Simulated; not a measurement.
Structure: an ordered 8-atom cell of AlGaN2 on the wurtzite lattice (Pmn2_1), at its r2SCAN minimum. Space group Pmn2_1 (No. 31), orthorhombic; conventional cell a = 3.144 Å, b = 5.445 Å, c = 5.087 Å, 10.89 Å³ an atom. Al has 4 N at 1.88–1.90 Å; Ga has 4 N at 1.94–1.96 Å; N has 3 Al at 1.90 Å and 1 Ga at 1.96 Å; N has 1 Al at 1.88 Å and 3 Ga at 1.94–1.95 Å.

```xyz
8
Lattice="3.1435 0.0000 0.0000 0.0000 5.4454 0.0000 0.0000 0.0000 5.0874" Properties=species:S:1:pos:R:3 pbc="T T T"
Al    0.0000    0.4420    0.0116
Ga    1.5718    3.1895    0.0071
Al    1.5718    5.0034    2.5553
Ga    0.0000    2.2559    2.5508
N     0.0000    0.4087    3.1950
N     1.5718    3.2169    3.1455
N     1.5718    5.0367    0.6513
N     0.0000    2.2285    0.6018
```

The questions ask for values computed with an electronic-structure code on this geometry. Note: simulated data, non-magnetic, for a generated structure that need not be the stable one.

Q: Is there a gap with r2SCAN, and of what kind?

A: The r2SCAN gap is direct at Γ: 3.45 eV.

Q: How does the gap change from r2SCAN to PBE (8×6×6)?

A: With PBE the gap is 2.95 eV and direct, at Γ. The gap differs by -0.50 eV from r2SCAN's.

Q: Estimate the gap with PBE+SOC on 8×6×6.

A: PBE+SOC gives a direct gap of 2.95 eV at Γ. Spin-orbit coupling itself accounts for 0.00 eV. The gap differs by -0.50 eV from r2SCAN's.

Q: Estimate the gap with HSE06 on 6×4×4.

A: HSE06 gives a direct gap of 4.26 eV at Γ. The gap differs by +0.81 eV from r2SCAN's.

Q: Estimate the gap with PBE0 on 6×4×4.

A: With PBE0 the gap is 4.97 eV and direct, at Γ. The gap differs by +1.52 eV from r2SCAN's.

Only the levels marked +SOC include spin-orbit coupling.

The meshes of the hybrids are coarse, so their gaps aren't converged to the digits shown.

Run times: 7 timed runs behind this (inputs of 8 atoms) needed 13 s to 2 min of wall time each (median 43 s), on 2 threads of AMD EPYC 7R13 (Zen 3), plus one NVIDIA H100 GPU for 3 of the runs. Among them: PBE band structure, 13 s on 2 threads; r2SCAN relaxation, 38 s on 2 threads; PBE0 single point, 43 s on one NVIDIA H100 GPU, with 2 threads; HSE06 single point, 2 min on one NVIDIA H100 GPU, with 2 threads. The times give a sense of scale, and aren't a controlled comparison. The hosts were shared with other jobs. The program was a development build.
